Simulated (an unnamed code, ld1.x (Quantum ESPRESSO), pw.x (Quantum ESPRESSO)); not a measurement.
**scandium (Sc): does the TM potential hold in the solid?**

```
Element                 : Sc
Generator               : ld1.x (Quantum ESPRESSO) 7.5
Type                    : norm-conserving Troullier–Martins (Kleinman–Bylander form)
Functional              : PBEsol
Relativity              : scalar-relativistic
Frozen core             : [Ar]
Valence charge          : 3
Reference configuration : 3d1 4s2 4p0
Partial waves           : 4s (bound): rc 2.55 bohr; 4p (bound, empty): rc 2.95 bohr; 3d (bound): rc 2.40 bohr
Local potential         : all-electron potential smoothed inside 2.90 bohr (lloc = -1)
Core correction         : none
```

Crystal test: bcc Sc in pw.x 7.5, no spin, 13³ k-points, Fermi–Dirac smearing 0.01 Ry, cutoffs 50/200 Ry. The reference is all-electron LAPW (unnamed code) with the same functional, mesh and smearing; V0 and B0 come from Birch–Murnaghan fits to the pressures at five volumes. Errors are pseudo minus all-electron; Δ is the rms difference of the E(V) curves that follow from these fits, minima aligned, over ±6 % about the mean V0. Mesh and smearing are coarse, so the numbers serve the comparison and aren't converged zero-temperature values; the lattice is a test structure that the element need not adopt.

| V (Å³/atom) | P all-electron (GPa) | P pseudo (GPa) |
| --- | --- | --- |
| 22.786 | 3.09 | 3.78 |
| 23.385 | 1.49 | 2.20 |
| 23.985 | 0.05 | 0.77 |
| 24.585 | -1.25 | -0.52 |
| 25.184 | -2.42 | -1.68 |

All-electron: a0 = 3.635 Å (V0 = 24.01 Å³/atom), B0 = 54.6 GPa.

Pseudopotential: mean pressure error (GPa): +0.72; a0 (Å): 3.651; a0 error (%): +0.46; B0 error (%): -5.0; Δ (meV/atom): 3.8.

Task: At the middle volume, how do free energy and pressure move when the wave cutoff is lowered (ecutrho kept at four times it)?

Result:

```tsv
cutoff (Ry)	shift of F (meV/atom)	shift of P (GPa)
22	+1529.2	-19.89
30	+253.6	-8.31
40	+10.3	-0.69
```

The run at the middle volume (84 k-points, 9 iterations) took about 8 s on one core of a shared host (Intel(R) Xeon(R) Platinum 8488C, 192 threads, 1488 GiB, load 67).
